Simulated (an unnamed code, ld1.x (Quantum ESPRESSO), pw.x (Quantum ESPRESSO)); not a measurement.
From atom to crystal: PAW potential for tantalum (Ta)

```
Element                 : Ta (Z = 73)
Generator               : ld1.x (Quantum ESPRESSO) 7.5
Type                    : PAW
Functional              : PBE
Relativity              : scalar-relativistic
Frozen core             : [Xe] 4f14
Valence charge          : 5
Reference configuration : 5d3 6s2 6p0
Partial waves           : 6s (bound): rcut 2.95, rcutus 3.20 bohr; 6s channel at 3.7 Ry: rcut 2.95, rcutus 3.20 bohr; 6p (bound, empty): rcut 3.55, rcutus 3.85 bohr; 6p channel at 1.1 Ry: rcut 3.55, rcutus 3.85 bohr; 5d (bound): rcut 1.90, rcutus 2.25 bohr; 5d channel at 1.3 Ry: rcut 1.90, rcutus 2.25 bohr
Local potential         : all-electron potential smoothed inside 2.30 bohr (lloc = -2)
Core correction         : Bessel-smoothed model core inside 2.00 bohr
Augmentation charge     : PSQ, inside the norm-conserving radii
```

Atomic tests: cutoffs needed: 18 Ry and 21 Ry (the cutoffs (Ry, on a coarse ladder) from which the occupation-weighted sum of valence levels, in a spherical-Bessel basis at the reference potential, stays within 10 and 1 mRy of its value at 400 Ry); ghost test: no extra level below or beside the all-electron valence levels (s, p, d, f tested) (spherical-Bessel basis up to 400 Ry, 20 bohr box); largest excitation error: -235 meV (all-electron minus pseudo) for 5d2 6s0 6p0, out of 7 test configurations.

Crystal test: diamond Ta in pw.x 7.5, no spin, 8³ k-points, Fermi–Dirac smearing 0.01 Ry, cutoffs 40/320 Ry. The reference is all-electron LAPW (unnamed code) with the same functional, mesh and smearing; V0 and B0 come from Birch–Murnaghan fits to the pressures at five volumes. Errors are pseudo minus all-electron; Δ is the rms difference of the E(V) curves that follow from these fits, minima aligned, over ±6 % about the mean V0. Mesh and smearing are coarse, so the numbers serve the comparison and aren't converged zero-temperature values; the lattice is a test structure that the element need not adopt.

| V (Å³/atom) | P all-electron (GPa) | P pseudo (GPa) |
| --- | --- | --- |
| 27.063 | 3.83 | 4.80 |
| 27.775 | 1.81 | 2.81 |
| 28.487 | -0.00 | 0.98 |
| 29.199 | -1.63 | -0.68 |
| 29.911 | -3.08 | -2.20 |

All-electron: a0 = 6.108 Å (V0 = 28.49 Å³/atom), B0 = 68.6 GPa.

Pseudopotential: mean pressure error (GPa): +0.96; a0 (Å): 6.138; a0 error (%): +0.48; B0 error (%): -2.3; Δ (meV/atom): 6.0. The largest radius (3.85 bohr) exceeds half the bond length (2.50 bohr), so the spheres overlap, which is one possible source of error among others.

At the middle volume, how do free energy and pressure move when the wave cutoff is lowered (ecutrho held at 320 Ry)?

| cutoff (Ry) | shift of F (meV/atom) | shift of P (GPa) |
| --- | --- | --- |
| 18 | +56.4 | -1.56 |
| 24 | +22.7 | +0.09 |
| 32 | +3.3 | -0.15 |

Input at the middle volume:

```
&control
  calculation='scf', prefix='x', pseudo_dir='./', outdir='./tmp', tstress=.true., disk_io='none'
/
&system
  ibrav=0, nat=2, ntyp=1, ecutwfc=40, ecutrho=320, nbnd=12,
  occupations='smearing', smearing='fd', degauss=0.01
/
&electrons
  conv_thr=1e-09, mixing_beta=0.4, electron_maxstep=70
/
ATOMIC_SPECIES
Ta 1.0 Ta.UPF
CELL_PARAMETERS angstrom
  0.00000000 3.05409287 3.05409287
  3.05409287 0.00000000 3.05409287
  3.05409287 3.05409287 0.00000000
ATOMIC_POSITIONS crystal
Ta 0.0000 0.0000 0.0000
Ta 0.2500 0.2500 0.2500
K_POINTS automatic
8 8 8 0 0 0
```

```bash
pw.x < Ta.scf.in > Ta.scf.out
```

Lines of the output:

```
Message from routine setup:
     using ibrav=0 with symmetry is DISCOURAGED, use correct ibrav instead
     lattice parameter (alat)  =       8.1620  a.u.
     unit-cell volume          =     384.4796 (a.u.)^3
     number of electrons       =        10.00
     number of Kohn-Sham states=           12
     kinetic-energy cutoff     =      40.0000  Ry
     charge density cutoff     =     320.0000  Ry
     scf convergence threshold =      1.0E-09
     Exchange-correlation= SLA  PW   PBX  PBC
     number of k points=    29  Fermi-Dirac smearing, width (Ry)=  0.0100
     iteration #  1     ecut=    40.00 Ry     beta= 0.40
     negative rho (up, down):  1.585E-01 0.000E+00
     total energy              =   -1271.89693002 Ry
     estimated scf accuracy    <       0.20189354 Ry
     iteration #  2     ecut=    40.00 Ry     beta= 0.40
     negative rho (up, down):  3.568E-01 0.000E+00
     total energy              =   -1271.90327070 Ry
     estimated scf accuracy    <       0.03278163 Ry
     iteration #  3     ecut=    40.00 Ry     beta= 0.40
     negative rho (up, down):  3.974E-01 0.000E+00
     total energy              =   -1271.90461041 Ry
     estimated scf accuracy    <       0.00118612 Ry
     iteration #  4     ecut=    40.00 Ry     beta= 0.40
     negative rho (up, down):  4.075E-01 0.000E+00
     total energy              =   -1271.90523436 Ry
     estimated scf accuracy    <       0.00005283 Ry
     iteration #  5     ecut=    40.00 Ry     beta= 0.40
     negative rho (up, down):  4.100E-01 0.000E+00
     total energy              =   -1271.90526015 Ry
     estimated scf accuracy    <       0.00000723 Ry
     iteration #  6     ecut=    40.00 Ry     beta= 0.40
     negative rho (up, down):  4.069E-01 0.000E+00
     total energy              =   -1271.90526119 Ry
     estimated scf accuracy    <       0.00000338 Ry
     iteration #  7     ecut=    40.00 Ry     beta= 0.40
     negative rho (up, down):  4.075E-01 0.000E+00
     total energy              =   -1271.90526125 Ry
     estimated scf accuracy    <       0.00000026 Ry
     iteration #  8     ecut=    40.00 Ry     beta= 0.40
     negative rho (up, down):  4.075E-01 0.000E+00
     total energy              =   -1271.90526136 Ry
     estimated scf accuracy    <       0.00000002 Ry
     iteration #  9     ecut=    40.00 Ry     beta= 0.40
     negative rho (up, down):  4.073E-01 0.000E+00
     total energy              =   -1271.90526139 Ry
     estimated scf accuracy    <       0.00000003 Ry
     iteration # 10     ecut=    40.00 Ry     beta= 0.40
     negative rho (up, down):  4.073E-01 0.000E+00
     total energy              =   -1271.90526139 Ry
     estimated scf accuracy    <          2.4E-09 Ry
     iteration # 11     ecut=    40.00 Ry     beta= 0.40
     negative rho (up, down):  4.073E-01 0.000E+00
     the Fermi energy is     5.9979 ev
!    total energy              =   -1271.90526140 Ry
     estimated scf accuracy    <          8.6E-10 Ry
     smearing contrib. (-TS)   =      -0.01783753 Ry
     The total energy is F=E-TS. E is the sum of the following terms:
     one-electron contribution =      11.38500010 Ry
     hartree contribution      =       1.93063079 Ry
     xc contribution           =     -35.44495933 Ry
     ewald contribution        =     -23.33402164 Ry
     one-center paw contrib.   =   -1226.42407380 Ry
     convergence has been achieved in  11 iterations
     negative rho (up, down):  4.073E-01 0.000E+00
          total   stress  (Ry/bohr**3)                   (kbar)     P=        9.83
     Message from routine punch:
     Nothing written, as per user request (disk_io='none')
```

The run at the middle volume (29 k-points, 11 iterations) took about 18 s on one core of a shared host (Neoverse-V2, 192 threads, 742 GiB, load 45).
